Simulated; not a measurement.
**Energy ranking of BeTe3 structures**

Computed with an electronic-structure code, DFT PBE, scalar-relativistic, plane waves, PAW. All cells share a 420 eV cutoff and Γ-centred k meshes spaced at most about 0.3 Å⁻¹ (about 0.25 or finer for metals, 2π included). No spin polarisation.

Formation energies are uncorrected and refer to the elements' standard structures at the same level.

These are static total energies at zero pressure. Larger cells and other orderings weren't all tried, so the list isn't exhaustive. No dispersion correction is applied, so the spacing and binding between layers, chains or molecules are poorly described (P-6m2, P6/mmm), and this can change margins and order among such cells. Spin–orbit coupling, which can matter for Te, is left out. The reference form of Te is held partly by dispersion forces, which this level lacks.

Invented guesses were relaxed alike, and ends that match in structure were merged. ΔE counts from the first row. Coordination counts Te atoms around Be (those within 1.25 times the shortest such distance or 1.15 times the sum of covalent radii; a plus sign parts nearer from farther groups; the shortest distance is added where it is long for a bond). The ends were matched against large subsets of the Crystallography Open Database and the Materials Project, so a missing match doesn't prove that a structure is unreported.

```
#           reached from           type and space group  atoms  Å³/atom       coordination  ΔE (meV/atom)  gap on mesh (eV)  in databases
1     HgAu3 type (P-6m2)                P-6m2 (No. 187)      4     25.4               Be 6              0              0.00      no match
2  HoEr3 type (P6_3/mmc)             P6_3/mmc (No. 194)      8     27.5               Be 6             45              0.00      no match
3            random cell                Im-3m (No. 229)      4     27.2    Be 6 from 3.0 Å            105              0.00      no match
4            random cell               P6/mmm (No. 191)      4     28.7               Be 2            311              0.00      no match
5     SmCd3 type (Fm-3m)   BiF3 (D0_3), Fm-3m (No. 225)      4     24.6  Be 8+6 from 3.2 Å            519              0.00      no match
6     GdSn3 type (Pm-3m)  Cu3Au (L1_2), Pm-3m (No. 221)      4     25.3   Be 12 from 3.3 Å            619              0.00      no match
7     Mo3Os type (Pm-3n)           A15, Pm-3n (No. 223)      8     25.5   Be 12 from 3.3 Å            649              0.00      no match
```

The lowest: Space group P-6m2 (No. 187), hexagonal, a = 3.684 Å, c = 8.658 Å. Be is surrounded by 6 Te at 2.60 Å, 6 Be at 3.68 Å, 2 Te at 4.33 Å and 6 Te at 4.51 Å; Te on a site of symmetry -6m2 has 12 Te at 3.55–3.68 Å and 2 Be at 4.33 Å; around Te on a site of symmetry 3m lie 3 Be at 2.60 Å, 1 Te at 2.98 Å and 9 Te at 3.55–3.68 Å. Its energy over the elements is +0.19 eV/atom. A positive value: parting into the elements would lower its energy. An observed structure of this formula, if there is one, may be missing.

```
Be Te
1.0
     3.68355    0.00000    0.00000
    -1.84177    3.19005    0.00000
     0.00000    0.00000    8.65769
Be Te
1 3
Direct
  0.00000 0.00000 0.00000
  0.00000 0.00000 0.50000
  0.66667 0.33333 0.17207
  0.66667 0.33333 0.82793
```

The second: Space group P6_3/mmc (No. 194), hexagonal, a = 8.441 Å, c = 3.570 Å. Around Be lie 6 Te at 2.61 Å; around Te lie 2 Be at 2.61 Å. Counting Te atoms around Be, the first and the second both have Be 6. The first holds Te–Te pairs (shortest 2.98 Å); in the second the shortest Te–Te distance is 3.29 Å, near bonding range too. Cells relaxed within their symmetry can be saddle points. Some types were kept out of the candidates beforehand, so the set may lack a known form.
